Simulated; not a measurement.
A relaxed cell of ZrTi₂C₃ is given with its symmetry left out. The cell was found from a structure generator's guess, not taken from experiment.

Theory: DFT PBE, scalar-relativistic, plane waves, PAW. Cutoff 420 eV, Γ-centred mesh, Gaussian smearing, no spin polarisation.

```
CELL_PARAMETERS angstrom
-1.58780 1.58780 6.68661
1.58780 -1.58780 6.68661
1.58780 1.58780 -6.68661
ATOMIC_POSITIONS crystal
Zr 0.00000 0.00000 0.00000
Ti 0.67046 0.67046 0.00000
Ti 0.32954 0.32954 0.00000
C 0.82791 0.82791 0.00000
C 0.50000 0.50000 0.00000
C 0.17209 0.17209 0.00000
```

Formation energies are uncorrected and refer to the elements' standard structures at the same level.

(1) Find its symmetry and describe it.

(2) What is its formation energy per atom?

(3) Is it a metal?

Answers

(1) I4/mmm (No. 139), with Zr and Ti ordered on rock salt sites. Conventional cell: a = 3.176 Å, c = 13.373 Å. Zr has 6 C at 2.25–2.30 Å, 4 Zr at 3.18 Å and 8 Ti at 3.20 Å; Ti has 1 C at 2.11 Å, 5 C at 2.25–2.28 Å, 8 Ti at 3.09–3.18 Å and 4 Zr at 3.20 Å; C on a site of symmetry 4mm has 1 Ti at 2.11 Å, 4 Ti at 2.25 Å and 1 Zr at 2.30 Å; around C on a site of symmetry 4/mmm lie 4 Zr at 2.25 Å and 2 Ti at 2.28 Å.

(2) −0.76 eV/atom. Whether it is stable depends on the other phases of the system, which aren't compared here.

(3) Yes, bands cross the Fermi level on the 16×16×16 mesh.

The last run used a 16×16×16 mesh for its 6-atom cell and Gaussian smearing of 0.10 eV. The reference form of C is held partly by dispersion forces, which this level lacks. A later test with randomly moved atoms came back to the same energy, though modes that don't fit the test's cell weren't probed.

Wall-clock times with 6 atoms in the input, where recorded: PBE single point (2 runs), 1.1 to 4.2 s each; PBE cell relaxation, 11 s. They ran on 4 threads of Intel Xeon 6975P-C (Granite Rapids). Launch command: `dft run input.yaml --threads 4 --pin off --max-ram 8192MiB --backend cpu --events-out ev --progress --plain --runs-dir out`. The times give a sense of scale, and aren't a controlled comparison. The hosts were shared with other jobs. The program was a development build.
